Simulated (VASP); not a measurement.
# GeH₄: how does this run end? (NMR shieldings and orbital susceptibility)

GeH₄, molecule in box, 5 atoms in the cell. PBE, GIPAW shieldings; PAW potentials Ge_d, H (PBE set).

INCAR:
```
GGA = PE
PREC = Accurate
ENCUT = 500
EDIFF = 1E-8
LREAL = F
LASPH = T
ALGO = Normal
NELM = 120
LWAVE = F
LCHARG = F
LCHIMAG = T
LNMR_SYM_RED = T
NLSPLINE = T
ISMEAR = 2
SIGMA = 2.0
```

KPOINTS:
```
k-points
0
Gamma
  1 1 1
```

POSCAR:
```
GeH4
1.0
   10.3900000000      0.0000000000      0.0000000000
    0.0000000000     10.2100000000      0.0000000000
    0.0000000000      0.0000000000     10.2400000000
Ge H
1 4
Direct
    0.5043743927      0.4657737551      0.5213085957
    0.6148652531      0.3916895162      0.5877734316
    0.3851347469      0.4628256572      0.6096093770
    0.4726804639      0.4002301665      0.3903906230
    0.5447690029      0.6083104838      0.4974707012
```

Commands:
```
cat potpaw_PBE.64/Ge_d/POTCAR potpaw_PBE.64/H/POTCAR > POTCAR
mpirun -np 4 vasp_std > vasp.out
```

## Answer

The run ends normally, but its results are wrong: isotropic shielding off by up to 130.1 ppm; span off by up to 7.6 ppm.

Cause: smearing meant for metals.

Changes that mend it:
```
- ISMEAR = 2
- SIGMA = 2.0
+ ISMEAR = 0
+ SIGMA = 0.01
```

The working inputs serve as the yardstick here. Their own meshes and cutoffs needn't be converged.

Timing: 3 timed runs behind this (inputs of 5 atoms) took 2 to 87 min of wall time each, on 4 MPI ranks of Intel Xeon 6975P-C (Granite Rapids). For example: PBE relaxation, 87 min. The hosts were shared with other jobs, which can slow a run.
